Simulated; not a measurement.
Two states of Cs2TlVF6

```yaml
crystal:
  lattice:
    - [6.43895, 0.00000, 0.00000]
    - [3.23789, -5.43717, 0.00000]
    - [0.00000, 0.00000, 21.16583]
  atoms:
    - { symbol: V, position: [0.34493, 0.24735, 0.59841] }
    - { symbol: F, position: [0.25249, 0.80563, 0.40781] }
    - { symbol: F, position: [0.84831, 0.23283, 0.40198] }
    - { symbol: F, position: [0.03399, 0.40303, 0.54764] }
    - { symbol: F, position: [0.45262, 0.00942, 0.54831] }
    - { symbol: F, position: [0.47684, 0.41304, 0.54759] }
    - { symbol: F, position: [0.83157, 0.81908, 0.40159] }
    - { symbol: Cs, position: [0.31492, 0.29648, 0.41986] }
    - { symbol: Cs, position: [0.98884, 0.93604, 0.54039] }
    - { symbol: Tl, position: [0.63416, 0.63196, 0.47067] }
```

Single point with PBE, dipole correction along c with an applied field of 0.236 V/Å. Cutoff 420 eV, PAW datasets, 3×4×1 (shifted by 0.5, 0.5, 0 steps) k mesh, fermi-dirac filling (width 0.1 eV).

State A: V1 up (collinear spin). State B: no moments (no spin polarisation).

Q: Which state is lower, and how do they differ?

A: State A is lower by 154.7 meV an atom at zero smearing; in free energy at this smearing B lies +134.8 meV an atom from A.

```json
{"state": "A", "free energy (meV/atom)": "0.0", "largest moment in a small sphere (μB)": "1.60", "net moment (μB/cell)": "3.70", "gap on mesh (eV)": "0.15", "pressure (GPa)": "0.3", "largest force (eV/Å)": "4.54"}
{"state": "B", "free energy (meV/atom)": "134.8", "largest moment in a small sphere (μB)": "0.00", "net moment (μB/cell)": "0.00", "gap on mesh (eV)": "0.08 (under the smearing)", "pressure (GPa)": "0.1", "largest force (eV/Å)": "4.35"}
```

Origin: a slab in vacuum, so it need not be a known compound. Caveats: the exchange-correlation potential is rough where the density is thin; semilocal functionals often miss the gap of such magnets; the k mesh is coarse if the cell is a metal; atoms or cell far from equilibrium; the gap is not wide against the smearing; stress is the mean over slab and vacuum; the Fermi level lies in a narrow band between gaps, which spin or distortion may split; correlation that this level lacks may open a gap in such a compound.

Of two timed runs behind this (inputs of 10 atoms), the shorter took 26 s of wall time and the longer 32 s, on 4 threads (processor not recorded). The program was a development build.
